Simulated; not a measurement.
ZnBr2, CdBr2, HgBr2: one prototype (fluorite), with Zn, Cd, Hg on the same site. Each was relaxed with r2SCAN in a plane-wave code, and the gaps are read on those cells (d direct, i indirect). No spin polarisation and no zero-point or thermal terms; whether a cell exists isn't addressed.

```tsv
compound	a (Å)	gap, PBE (eV)	gap, r2SCAN (eV)
ZnBr2	6.692	none (overlap 0.38)	0.19 i (X → Γ)
CdBr2	6.941	0.31 i (X → Γ)	0.93 i (X → Γ)
HgBr2	7.026	none (overlap 1.00)	none (overlap 0.75)
```

From ZnBr2 to CdBr2, a changes by +0.249 Å and the r2SCAN gap by +0.73 eV. From CdBr2 to HgBr2, a changes by +0.086 Å.

No spin-orbit coupling is included; it can move band edges with weight on the heavy atoms by tenths of an eV.

Where bands overlap the cell is a metal at that level, and these k meshes limit energies, forces and stress.

Time and hardware: 13 timed runs behind this (inputs of 3 atoms) took 1.5 to 27 s of wall time each (median 5.2 s), on 2 threads of Arm Neoverse V1 or Arm Neoverse V2 (where recorded). Some hosts were shared, so the times are rough. The program was a development build.
